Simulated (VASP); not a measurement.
# C₂F₄: training a force field on the fly

C₂F₄, molecule in box, 6 atoms in the cell. PBE, machine-learned force field trained on the fly; PAW potentials F, C (PBE set).

## Input

INCAR.step1:
```
SYSTEM = CF2
PREC = Normal
ENCUT = 400
EDIFF = 1E-5
LREAL = .False.
ALGO = Fast
NELMIN = 4
NELM = 100
ISYM = 0
ISMEAR = 0
SIGMA = 0.05
LWAVE = .False.
LCHARG = .False.
IBRION = 0
ISIF = 2
TEBEG = 300
POTIM = 0.7
RANDOM_SEED = 165848 0 0
MDALGO = 1
ANDERSEN_PROB = 0.1
NSW = 160
ML_LMLFF = .True.
ML_MODE = train
ML_CTIFOR = 1E-6
ML_WTSIF = 1E-10
ML_NMDINT = 1
ML_ICRITERIA = 0
```

INCAR.step2:
```
SYSTEM = CF2
PREC = Normal
ENCUT = 400
EDIFF = 1E-5
LREAL = .False.
ALGO = Fast
NELMIN = 4
NELM = 100
ISYM = 0
ISMEAR = 0
SIGMA = 0.05
LWAVE = .False.
LCHARG = .False.
IBRION = 0
ISIF = 2
TEBEG = 180
POTIM = 0.7
RANDOM_SEED = 987135 0 0
MDALGO = 3
LANGEVIN_GAMMA = 10 10
NSW = 2500
TEEND = 375
ML_LMLFF = .True.
ML_MODE = train
ML_CTIFOR = 0.02
ML_WTSIF = 1E-10
ML_NMDINT = 2
```

INCAR.step3:
```
SYSTEM = CF2
PREC = Normal
ENCUT = 400
EDIFF = 1E-5
LREAL = .False.
ALGO = Fast
NELMIN = 4
NELM = 100
ISYM = 0
ISMEAR = 0
SIGMA = 0.05
LWAVE = .False.
LCHARG = .False.
ML_LMLFF = .True.
ML_MODE = refit
ML_WTSIF = 1E-10
```

INCAR.step4:
```
SYSTEM = CF2
PREC = Normal
ENCUT = 400
ISYM = 0
ISMEAR = 0
SIGMA = 0.05
LWAVE = .False.
LCHARG = .False.
ML_LMLFF = .True.
ML_MODE = run
NWRITE = 2
IBRION = -1
NSW = 0
```

INCAR.step5:
```
SYSTEM = CF2
PREC = Normal
ENCUT = 400
EDIFF = 1E-5
LREAL = .False.
ALGO = Fast
NELMIN = 4
NELM = 100
ISYM = 0
ISMEAR = 0
SIGMA = 0.05
LWAVE = .False.
LCHARG = .False.
```

INCAR.step6:
```
SYSTEM = CF2
PREC = Normal
ENCUT = 400
ISYM = 0
ISMEAR = 0
SIGMA = 0.05
LWAVE = .False.
LCHARG = .False.
ML_LMLFF = .True.
ML_MODE = run
NWRITE = 0
IBRION = 2
NSW = 300
EDIFFG = -2E-4
ISIF = 2
```

INCAR.step9, as INCAR.step6 but for:
```
- IBRION = 2
- NSW = 300
- EDIFFG = -2E-4
- ISIF = 2
+ IBRION = 5
+ NFREE = 2
+ POTIM = 0.01
+ NSW = 1
```

KPOINTS:
```
k-points
0
Gamma
  1 1 1
```

POSCAR.step1:
```
CF2
1.0
    8.5000000000      0.0000000000      0.0000000000
    0.0000000000      9.5000000000      0.0000000000
    0.0000000000      0.0000000000      8.5000000000
F C
4 2
Direct
    0.6367294100      0.3817000000      0.4176058800
    0.4594705900      0.3410578900      0.5988176500
    0.5405294200      0.6589421100      0.4011823500
    0.3632705900      0.6182894800      0.5823823500
    0.5230000000      0.4337315800      0.5039235300
    0.4770117700      0.5662579100      0.4960647000
```

Commands (each step's output is kept before the next begins):
```
cat potpaw_PBE.64/F/POTCAR potpaw_PBE.64/C/POTCAR > POTCAR
cp INCAR.step1 INCAR
cp POSCAR.step1 POSCAR
mpirun -np 4 vasp_gam > vasp.out
cp ML_ABN ../ML_AB
cp CONTCAR POSCAR
cp ../ML_AB ML_AB
cp INCAR.step2 INCAR
mpirun -np 4 vasp_gam > vasp.out
cp ML_ABN ../ML_AB
cp CONTCAR POSCAR
cp ../ML_AB ML_AB
cp INCAR.step3 INCAR
mpirun -np 4 vasp_gam > vasp.out
cp ML_FFN ../ML_FF
cp ../ML_FF ML_FF
rm ML_AB
cp INCAR.step4 INCAR
mpirun -np 4 vasp_gam > vasp.out
cp INCAR.step5 INCAR
mpirun -np 4 vasp_gam > vasp.out
cp INCAR.step6 INCAR
cp POSCAR.step1 POSCAR
mpirun -np 4 vasp_gam > vasp.out
cp CONTCAR ../POSCAR.min
cp CONTCAR POSCAR
cp INCAR.step5 INCAR
mpirun -np 4 vasp_gam > vasp.out
cp INCAR.step4 INCAR
mpirun -np 4 vasp_gam > vasp.out
cp INCAR.step9 INCAR
mpirun -np 4 vasp_gam > vasp.out
# HESSEMAT: energy, positions and Cartesian Hessian from this step
cp HESSEMAT ../HESSEMAT
```

## Result

- Force error of the fit (eV/Å): 0.008
- Energy error of the fit (eV/atom): 0.0001
- DFT steps: 165

The training runs are MD at 180 to 375 K, 1.9 ps in all.

Between the last frame of the training run and the structure relaxed on the force field, the force field gives 0.162 eV and DFT 0.150 eV.

ML_LOGFILE.step1:
```
# STATUS This line describes the overall status of each step.
# STATUS
# STATUS nstep ..... MD time step or input structure counter
# STATUS state ..... One-word description of step action
# STATUS             - "accurate"  (1) : Errors are low, force field is used
# STATUS             - "threshold" (2) : Errors exceeded threshold, structure is sampled from ab initio
# STATUS             - "learning"  (3) : Stored configurations are used for training force field
# STATUS             - "critical"  (4) : Errors are high, ab initio sampling and learning is enforced
# STATUS             - "predict"   (5) : Force field is used in prediction mode only, no error checking
# STATUS             - "predfast"  (6) : Prediction mode only, no error checking, no error estimates
# STATUS             - "interval"  (7) : Errors exceeded threshold, but too close to last sampling (ML_NMDINT)
# STATUS is ........ Integer representation of above one-word description (integer in parenthesis)
# STATUS doabin .... Perform ab initio calculation (T/F)
# STATUS iff ....... Force field available (T/F, False after startup hints to possible convergence problems)
[... 34 lines left out ...]
BEEF                  157   4.45190756E-06   4.25113594E-03   2.14946736E-03   1.00000000E-06   1.11927548E-01   6.84696737E-02
BEEF                  158   4.62367569E-06   4.48083162E-03   2.23278405E-03   1.00000000E-06   1.12945514E-01   6.92414341E-02
BEEF                  159   4.80199180E-06   4.72762997E-03   2.35435342E-03   1.00000000E-06   1.10408861E-01   6.74514621E-02
BEEF                  160   5.07004165E-06   5.26806637E-03   2.57175062E-03   1.00000000E-06   1.11882124E-01   6.84356173E-02
ERR                   157   1.57231731E-04   2.05781377E-02   8.05798473E+00
ERR                   158   1.55193250E-04   2.08203607E-02   8.04237531E+00
ERR                   159   1.56593454E-04   2.03741461E-02   8.07976746E+00
ERR                   160   1.54838107E-04   2.08704808E-02   8.07501842E+00
```

ML_LOGFILE.step2:
```
# STATUS This line describes the overall status of each step.
# STATUS
# STATUS nstep ..... MD time step or input structure counter
# STATUS state ..... One-word description of step action
# STATUS             - "accurate"  (1) : Errors are low, force field is used
# STATUS             - "threshold" (2) : Errors exceeded threshold, structure is sampled from ab initio
# STATUS             - "learning"  (3) : Stored configurations are used for training force field
# STATUS             - "critical"  (4) : Errors are high, ab initio sampling and learning is enforced
# STATUS             - "predict"   (5) : Force field is used in prediction mode only, no error checking
# STATUS             - "predfast"  (6) : Prediction mode only, no error checking, no error estimates
# STATUS             - "interval"  (7) : Errors exceeded threshold, but too close to last sampling (ML_NMDINT)
# STATUS is ........ Integer representation of above one-word description (integer in parenthesis)
# STATUS doabin .... Perform ab initio calculation (T/F)
# STATUS iff ....... Force field available (T/F, False after startup hints to possible convergence problems)
[... 30 lines left out ...]
SPRSC                   0       160       160 F         64        64 C         41        40
SPRSC                1781       165       165 F         84        73 C         50        45
BEEF                 2497   1.03818353E-04   1.57018275E-02   7.18009110E-03   2.00000000E-02   1.24604550E-01   6.90625287E-02
BEEF                 2498   1.03756134E-04   1.56114271E-02   7.17837632E-03   2.00000000E-02   1.24565820E-01   6.89877915E-02
BEEF                 2499   1.03699547E-04   1.55213301E-02   7.16550515E-03   2.00000000E-02   1.24610851E-01   6.89223730E-02
BEEF                 2500   1.03681876E-04   1.54204638E-02   7.13525968E-03   2.00000000E-02   1.24738502E-01   6.89029664E-02
ERR                     0   1.53628295E-04   2.08482821E-02   8.07372777E+00
ERR                  1781   1.47487526E-04   2.05254638E-02   8.07273839E+00
```

ML_LOGFILE.step3:
```
# STATUS This line describes the overall status of each step.
# STATUS
# STATUS nstep ..... MD time step or input structure counter
# STATUS state ..... One-word description of step action
# STATUS             - "accurate"  (1) : Errors are low, force field is used
# STATUS             - "threshold" (2) : Errors exceeded threshold, structure is sampled from ab initio
# STATUS             - "learning"  (3) : Stored configurations are used for training force field
# STATUS             - "critical"  (4) : Errors are high, ab initio sampling and learning is enforced
# STATUS             - "predict"   (5) : Force field is used in prediction mode only, no error checking
# STATUS             - "predfast"  (6) : Prediction mode only, no error checking, no error estimates
# STATUS             - "interval"  (7) : Errors exceeded threshold, but too close to last sampling (ML_NMDINT)
# STATUS is ........ Integer representation of above one-word description (integer in parenthesis)
# STATUS doabin .... Perform ab initio calculation (T/F)
# STATUS iff ....... Force field available (T/F, False after startup hints to possible convergence problems)
[... 19 lines left out ...]
# BEEF bee_max_stress ... Bayesian error estimate of stresses (max) (kB)
# BEEF bee_ave_stress ... Bayesian error estimate of stresses (average) (kB)
# BEEF              nstep       bee_energy    bee_max_force    bee_ave_force        threshold   bee_max_stress   bee_ave_stress
# BEEF                  2                3                4                5                6                7                8
# SPRSC This line shows the results of sparsification regarding the number
# SPRSC of reference structures and local reference configurations.
# SPRSC
STATUS                  0  learning  3      T      F         0         0
STATUS                  1  accurate  1      F      T         1         1
SPRSC                   0       165       165 F         73        73 C         45        45
ERR                     0   6.91713447E-05   8.46512110E-03   7.26191840E+00
```

VASP 6.6.1 took 172 s on 4 cores (Intel Xeon 6975P-C (Granite Rapids)), a shared host.
